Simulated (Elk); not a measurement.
Turning relativity up and down in Zn (bcc type)

```
CELL_PARAMETERS angstrom
-1.55878 1.55878 1.55878
1.55878 -1.55878 1.55878
1.55878 1.55878 -1.55878
ATOMIC_POSITIONS crystal
Zn 0.00000 0.00000 0.00000
```

This is a prototype cell at a chosen volume, and whether it is the ground state is a separate question.

Computed with Elk 11.2.3 (with local patches); functional PBE, scalar-relativistic. Settings: a Γ-centred 17×17×17 k mesh, Fermi–Dirac smearing of 0.082 eV, R·Kmax = 7.5, lmax = 8, sphere radii Zn 2.42 bohr, no spin polarisation. Methods: all-electron APW+lo with Dirac cores.

Elk's basis wasn't converged run by run.

The speed of light is multiplied by the factor in the first column at a fixed cell: 100 is the non-relativistic limit, and factors under 1 make relativity stronger than in nature. Core levels are depths below the Fermi level (valence top where gapped); d and s states are counted within 12 eV under the Fermi level.

```json
{"c/c0": "1", "N(EF), interpolated DOS (states/eV/atom)": "0.30", "Zn 3s (eV)": "126.6", "Zn 2p splitting (eV)": "23.87", "centre of filled d (eV)": "-7.48", "filled s in the sphere (e)": "?", "sphere electrons − Z, Zn": "-1.040"}
{"c/c0": "1.15", "N(EF), interpolated DOS (states/eV/atom)": "0.29", "Zn 3s (eV)": "125.6", "Zn 2p splitting (eV)": "17.93", "centre of filled d (eV)": "-7.59", "filled s in the sphere (e)": "0.64", "sphere electrons − Z, Zn": "-1.043"}
{"c/c0": "2", "N(EF), interpolated DOS (states/eV/atom)": "0.29", "Zn 3s (eV)": "123.4", "Zn 2p splitting (eV)": "5.85", "centre of filled d (eV)": "-7.81", "filled s in the sphere (e)": "0.62", "sphere electrons − Z, Zn": "-1.048"}
{"c/c0": "5", "N(EF), interpolated DOS (states/eV/atom)": "0.29", "Zn 3s (eV)": "122.6", "Zn 2p splitting (eV)": "0.93", "centre of filled d (eV)": "-7.89", "filled s in the sphere (e)": "0.61", "sphere electrons − Z, Zn": "?"}
{"c/c0": "100", "N(EF), interpolated DOS (states/eV/atom)": "0.28", "Zn 3s (eV)": "122.4", "Zn 2p splitting (eV)": "0.00", "centre of filled d (eV)": "-7.91", "filled s in the sphere (e)": "0.61", "sphere electrons − Z, Zn": "-1.051"}
```

**Question.** Fill in "sphere electrons − Z, Zn" for the row "5".

**Answer.** -1.050.

**Question.** Give the missing entry: row "1", column "filled s in the sphere (e)".

**Answer.** 0.65.

Run times: 5 timed runs behind this took 18 to 19 s of wall time each (median 18 s), on one thread of Arm Neoverse V1. Launch command: `OMP_NUM_THREADS=1 elk`. The hosts were shared with other jobs, which can slow a run.
